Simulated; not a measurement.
The cell is In4Sb3N, ordered on the zincblende lattice (P-43m) with 8 atoms a cell; cell and atoms were relaxed with r2SCAN. The symmetry is P-43m (No. 215, cubic); a = 6.159 Å in the conventional setting, 29.20 Å³ an atom. N has 4 In at 2.26 Å; In has 1 N at 2.26 Å and 3 Sb at 2.83 Å; Sb has 4 In at 2.83 Å.

```yaml
crystal:
  lattice:
    - [6.15873, 0.00000, 0.00000]
    - [0.00000, 6.15873, 0.00000]
    - [0.00000, 0.00000, 6.15873]
  atoms:
    - { symbol: N, position: [0.00000, 0.00000, 0.00000] }
    - { symbol: In, position: [0.78793, 0.78793, 0.78793] }
    - { symbol: Sb, position: [0.50000, 0.50000, 0.00000] }
    - { symbol: In, position: [0.21207, 0.21207, 0.78793] }
    - { symbol: Sb, position: [0.50000, 0.00000, 0.50000] }
    - { symbol: In, position: [0.21207, 0.78793, 0.21207] }
    - { symbol: Sb, position: [0.00000, 0.50000, 0.50000] }
    - { symbol: In, position: [0.78793, 0.21207, 0.21207] }
```

The questions ask for values computed with a plane-wave code on this geometry. (Calculated; non-magnetic; the phase may be known or hypothetical.)

(1) What gap does r2SCAN give, and where are the band edges?

(2) How does the gap change from r2SCAN to PBE (4×4×4)?

(3) What does PBE+SOC give for the gap (4×4×4 mesh)?

(4) What do these levels agree on?

Results:

(1) With r2SCAN the bands overlap by 0.38 eV (counted from 1, band 51 peaks at Γ and band 52 bottoms out at R–X (0.30 of the way from R)): no gap.

(2) With PBE the bands overlap by 0.41 eV (counted from 1, band 51 peaks at Γ and band 52 bottoms out at R–X (0.30 of the way from R)): no gap.

(3) With PBE+SOC the bands overlap by 0.53 eV (counted from 1, band 102 peaks at Γ and band 103 bottoms out at R–X (0.30 of the way from R)): no gap. Spin-orbit coupling itself accounts for -0.12 eV.

(4) No level opens a gap, but no hybrid is among them, and semilocal functionals can close a real gap.

Only the levels marked +SOC include spin-orbit coupling.

Where bands overlap the cell is a metal at that level, and these k meshes limit energies, forces and stress.

Where an edge lies off the special points, it is a point of the mesh or the k point where a search put PBE's edge or least direct gap, reused for the other functionals, whose own edges may lie a little apart; PBE's own value is read along its path and can be a few hundredths of an eV high.

Run times: 5 timed runs behind this (inputs of 8 atoms) needed 13 to 54 s of wall time each (median 20 s), on 2 threads of AMD EPYC 7R13 (Zen 3), plus one NVIDIA H100 GPU for one of the runs. Of these: r2SCAN single point, 13 s on 2 threads; PBE band structure, 17 s on 2 threads; r2SCAN relaxation, 44 s on 2 threads; PBE relaxation, 54 s on 2 threads. Launch command of the longest: `dft run input.yaml --threads 2 --pin off --max-ram 29491MiB --backend cpu --events-out ev --progress --plain --runs-dir out`. Each time covers all that its run computed. The hosts were shared with other jobs. The program was a development build.
